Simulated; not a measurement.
Na₃P, BiF3 type, relaxed with r2SCAN in a plane-wave code. It is cubic, Fm-3m (No. 225); a = 6.916 Å in the conventional setting, 20.68 Å³ an atom. Na is surrounded by 4 Na at 2.99 Å and 4 P at 2.99 Å; Na is surrounded by 8 Na at 2.99 Å and 6 P at 3.46 Å; P is surrounded by 14 Na at 2.99–3.46 Å.

The axes x, y and z are those of this cell:
```xyz
4
Lattice="0.0000 3.4581 3.4581 3.4581 0.0000 3.4581 3.4581 3.4581 0.0000" Properties=species:S:1:pos:R:3 pbc="T T T"
Na    1.7291    1.7291    1.7291
Na    5.1872    5.1872    5.1872
Na    3.4581    3.4581    3.4581
P     0.0000    0.0000    0.0000
```

Unstrained: With PBE the gap is 0.693 eV and direct, at Γ. With r2SCAN the gap is 1.307 eV and direct, at Γ. HSE06 gives a direct gap of 1.368 eV at Γ. Meshes: PBE 6×6×6, r2SCAN 6×6×6, HSE06 4×4×4. Strains are changes of length per length. After each strain the atoms were relaxed again with r2SCAN within the symmetry that the strain leaves, so tilts or polar shifts that break it weren't tested; points keep the names that they have in the unstrained zone. Values at 0 K without nuclear motion; spin polarisation is off, and the phase may be a hypothetical one.

Question: One strain changed the r2SCAN stress by xx +1.44, yy +1.44, zz +1.44, xy +1.13, xz +1.13, yz +1.13 GPa (compression positive) and the gap by +0.080 eV (PBE), +0.086 eV (r2SCAN), +0.113 eV (HSE06). Which kind of strain was it, and roughly how large?

Answer: Uniaxial -4.0 % along [111], other directions held. The pattern of the stress gives the kind; the size needs the stiffness, so it is an estimate.

Question: One strain changed the r2SCAN stress by xx +1.17, yy +1.17, zz +1.73 GPa (compression positive) and the gap by +0.176 eV (PBE), +0.189 eV (r2SCAN), +0.206 eV (HSE06). Which kind of strain was it, and roughly how large?

Answer: Uniaxial -4.0 % along z, other directions held. The pattern of the stress gives the kind; the size needs the stiffness, so it is an estimate.

Question: Estimate what isotropic +0.5 % on every length does to the gap.

Answer: PBE: the gap goes from 0.693 to 0.630 eV (-0.063 eV). r2SCAN: the gap goes from 1.307 to 1.238 eV (-0.069 eV). HSE06: the gap goes from 1.368 to 1.294 eV (-0.074 eV). The r2SCAN energy rises by 0.4 meV an atom.

Question: One strain changed the r2SCAN stress by xx -1.04, yy -0.73, zz -0.73 GPa (compression positive) and the gap by -0.128 eV (PBE), -0.141 eV (r2SCAN), -0.149 eV (HSE06). Which kind of strain was it, and roughly how large?

Answer: Uniaxial +3.0 % along x, other directions held. The pattern of the stress gives the kind; the size needs the stiffness, so it is an estimate.

The meshes of the hybrids are coarse, so their gaps aren't converged to the digits shown.

Wall times with 4 atoms in the input: PBE single point (5 runs), 4.7 to 7 s each; r2SCAN single point (5 runs), 9.4 to 17 s each; HSE06 single point (5 runs), 2 to 2.7 min each. They ran on 2 threads (processor not recorded). Launch command: `dft run input.yaml --threads 2 --pin off --max-ram 2211MiB --backend cpu --events-out ev --progress --plain --runs-dir out`. This isn't a like-for-like benchmark. The program was a development build.
